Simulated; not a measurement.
Input

```yaml
crystal:
  lattice:
    - [-1.250858117, 1.250858117, 1.250858117]
    - [1.250858117, -1.250858117, 1.250858117]
    - [1.250858117, 1.250858117, -1.250858117]
  atoms:
    - { symbol: Be, position: [0.0, 0.0, 0.0] }
hamiltonian:
  xc: r2scan
  pseudopotentials:
    kind: paw
    paw:
      Be: "pseudopotentials/Be.paw"
basis:
  ecutwfc: 500
  fft_grid_basis: typed
kpoints:
  mp_grid: { grid: [29, 29, 29], shift: [0, 0, 0] }
magnetization:
  spin_polarized: false
scf:
  occupations: { method: fermi_dirac, width: 0.1 }
output:
  write_density: true
  write_potential: true
  elf: true
  volumetric_format: npy
```

Output

```
Engine: dft, x86_64-unknown-linux-gnu
Pseudopotentials: kind: paw
Pseudopotential: Be, paw, valence charge 2, recommended cutoff 500 eV (meta_gga) 
Functional definition: r2SCAN
  parameter k0 = 0.174
  parameter k1 = 0.065
  parameter a1 = 4.9479
  exchange = r2scan_x(k0 = k0, k1 = k1, a1 = a1)
  correlation = r2scan_c
Crystal: 1 atoms, lattice volume = 7.829 Å³
Basis set: ecut = 500 eV, 201 PW (Γ), exchange–correlation on 64×64×64 points (64 copies of the dense FFT grid, shifted against one another)
Bands: 5, of which v1, the nominal top of the filled ones, is band 1 counted from 1 (0 counted from 0)
Symmetry: 48 space group operations
Space group: Im-3m (ITA 229), of the structure as read, at distance tolerance 2.0e-5 Å
k-points: 680 of 24389
Non-local potential: Be, projectors of the file, l = 0: 2, l = 1: 2, l = 2: 1
PAW form: soft (Blöchl's): semilocal exchange-correlation on the pseudo side does not see the compensation charge
PAW frozen core: Be, regenerated for the run's functional (the file was generated under x = pbe(κ = 0.804, μ = 0.2195149727645171), c = pbe(β = 0.06672455060314922))
PAW one-centre angular grid: Be, 302 points (default); XC on 255 of its mesh's 2635 points in the sphere
Initial density: superposition of atomic densities (neutral atoms: chi_scale 0, normalization atom), corrected by the library's trained network
Initial wavefunctions: pseudopotential atomic-orbital guess
Functional: x = r2scan, c = r2scan; τ floored in thin density (d = 2e-4 eV/Å³)
SCF iter   1: F=—  HF=-93.234304 eV  |F-HF|=—  |Δ(HF+E_count)|=         —  Δρ=3.71e-3  dr2=7.52e-4  dr2_τ=3.00e-2  ethr=1.77e-3  ⟨swp⟩=4.9  Hψ=32749  notcnv=0
SCF iter   2: F=—  HF=-93.239507 eV  |F-HF|=—  |Δ(HF+E_count)|=   5.20e-3  Δρ=2.81e-3  dr2=4.27e-4  dr2_τ=2.25e-6  ethr=3.76e-5  ⟨swp⟩=2.0  Hψ=12236  notcnv=0
SCF iter   3: F=—  HF=-93.239510 eV  |F-HF|=—  |Δ(HF+E_count)|=   2.82e-6  Δρ=1.06e-3  dr2=5.70e-5  dr2_τ=4.51e-6  ethr=2.13e-5  ⟨swp⟩=1.0  Hψ=3600  notcnv=0
SCF iter   4: F=—  HF=-93.239508 eV  |F-HF|=—  |Δ(HF+E_count)|=   1.32e-6  Δρ=5.00e-4  dr2=1.26e-5  dr2_τ=1.50e-7  ethr=2.85e-6  ⟨swp⟩=1.0  Hψ=3600  notcnv=0
SCF iter   5: F=—  HF=-93.239508 eV  |F-HF|=—  |Δ(HF+E_count)|=   1.52e-9  Δρ=8.16e-5  dr2=3.36e-7  dr2_τ=2.49e-9  ethr=6.32e-7  ⟨swp⟩=1.0  Hψ=3600  notcnv=0
SCF iter   6: F=-93.239508 eV  HF=-93.239508 eV  |F-HF|=4.98e-11  |Δ(HF+E_count)|=   3.82e-9  Δρ=7.28e-6  dr2=2.63e-9  dr2_τ=2.49e-11  ethr=5.00e-9  ⟨swp⟩=3.0  Hψ=15176  notcnv=0
SCF 1 converged in 6 iterations: F = -93.239508 eV  dr2 = 2.63e-9
SCF converged after 6 iterations
Free energy (F): -93.239508 eV
Harris-Foulkes:  -93.239508 eV  (|F-HF|=4.98e-11)
Internal energy: -93.234457 eV  (E = F + TS)
E sigma→0 (E₀):  -93.236983 eV
Entropy (-TS):   -0.005051 eV (-5.051 meV/atom)
Fermi energy:    9.252160 eV
--- Per-component energies (eV) ---
  E_band       = 5.804000
  E_kinetic    = 21.121883
  E_local      = 3.345050  (includes V_loc(G=0)·N_el)
  E_nonlocal   = 4.093298
  E_hartree    = 0.027787
  E_xc         = -19.027210
  E_vxc        = -22.377365  (∫ρ·V_xc dr)
  E_paw        = -60.889060  (= ΣΔE_a)
  E_vpaw       = -1.312627  (= ΣTr[D̂ρ^β])
  E_aug_tail   = -0.000000  (compensation charges beyond the density's cutoff)
  E_vtau       = 0.878186  (kinetic-family band-sum trace: ∫τ·v_τ [+ j·A + Jᵃ·Aᵃ] dr)
  E_ewald      = -41.894177
  E_core_change = -0.012027  (= ΣΔE_core)
  E_smearing   = -0.005051  (= −TS)
  E_closure    = 0.000000  (closes the sum)
  Σ components = -93.239508   (vs F -93.239508, Δ=0.00e0)
--- Band table (eV; the first three rows and the last of 680) ---
  k-point 0: bands = ["-3.9680", "30.3906", "30.3906", "30.3906", "41.4419"]
  k-point 1: bands = ["-3.9228", "30.1541", "30.1894", "30.3337", "40.8187"]
  k-point 2: bands = ["-3.7873", "29.4299", "29.6474", "30.1647", "39.3959"]
  k-point 679: bands = ["13.3045", "13.6502", "13.6502", "19.3401", "19.6695"]
```

Launched by

```sh
dft run input.yaml --threads 1 --pin off --max-ram 3584MiB --backend cpu --events-out ev --progress --plain --runs-dir out
```

On 1 thread of Intel(R) Xeon(R) Platinum 8259CL CPU @ 2.50GHz (Skylake/Cascade Lake) (shared host) this took about 11 s of wall time and 11 s of CPU time.
